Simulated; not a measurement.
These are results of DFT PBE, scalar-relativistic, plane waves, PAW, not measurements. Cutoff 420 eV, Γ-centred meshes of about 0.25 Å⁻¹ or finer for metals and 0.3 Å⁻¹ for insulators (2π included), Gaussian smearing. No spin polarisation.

Relaxed structures of Nb2PdSe5, with energies over the first row. Coordination counts Se atoms around Nb and Pd (those within 1.25 times the shortest such distance or 1.15 times the sum of covalent radii, 1.27 where that leaves under three; a plus sign parts nearer from farther groups).

| # | form | sites | V (Å³/atom) | coordination | ΔE (meV/atom) |
| --- | --- | --- | --- | --- | --- |
| 1 | P31m | Nb 2b; Pd 1a; Se 2b, 3c | 36.3 | Nb 1+3, Pd 3 | 0 |
| 2 | I4/mmm | Nb 4e; Pd 2a; Se 2b, 8g | 18.3 | Nb 8, Pd 8+4 | 62 |

A further structure, relaxed alike:

```cif
data_structure
_symmetry_space_group_name_H-M 'Immm'
_symmetry_Int_Tables_number 71
_cell_length_a 4.7319
_cell_length_b 7.3765
_cell_length_c 11.4282
_cell_angle_alpha 90.000
_cell_angle_beta 90.000
_cell_angle_gamma 90.000
_cell_volume 398.90
loop_
_atom_site_label
_atom_site_type_symbol
_atom_site_symmetry_multiplicity
_atom_site_Wyckoff_symbol
_atom_site_fract_x
_atom_site_fract_y
_atom_site_fract_z
_atom_site_occupancy
Nb1 Nb 4 i 0.50000 0.50000 0.86993 1
Pd1 Pd 2 d 0.00000 0.50000 0.00000 1
Se1 Se 4 h 0.50000 0.22448 0.00000 1
Se2 Se 4 j 0.00000 0.50000 0.78358 1
Se3 Se 2 a 0.00000 0.00000 0.00000 1
```

Question: Where does it fall in the ranking, and at what energy?

Answer: It is the highest, 116 meV/atom above row 1, with space group Immm (No. 71) and 24.9 Å³/atom. Counting Se atoms around Nb and Pd, this cell has Nb 4, Pd 2+4 and row 1 has Nb 1+3, Pd 3. Nb has 4 Se at 2.52–2.56 Å, 2 Pd at 2.79 Å and 1 Nb at 2.97 Å; Pd has 2 Se at 2.47 Å, 4 Nb at 2.79 Å and 4 Se at 3.12 Å; around Se on a site of symmetry m2m lie 2 Nb at 2.52 Å, 2 Se at 2.89 Å and 2 Pd at 3.12 Å; around Se on a site of symmetry mm2 lie 1 Pd at 2.47 Å and 2 Nb at 2.56 Å; 1 more site not described.

Weakly bound directions are ill-defined at this level, which has no dispersion term (P31m, Immm), and this can change margins and order among such cells. Trial moments fell under 0.15 μB along the way in I4/mmm and Immm; another start might hold them. With atoms moved at random, row 1 went lower on a coarse mesh, which no converged run confirmed. Other cells relaxed within their symmetry can be saddle points.

Wall time of the runs with 8 atoms in the input, where recorded: PBE single point (4 runs), 54 to 72 s each; PBE cell relaxation (3 runs), 2 to 5.7 min each. They ran on one thread of Intel Xeon Platinum 8375C (Ice Lake). Launch command: `dft run input.yaml --threads 1 --pin off --max-ram 2560MiB --backend cpu --events-out ev --progress --plain --runs-dir out`. This isn't a like-for-like benchmark. The hosts were shared, so the times are rough. The program was a development build.
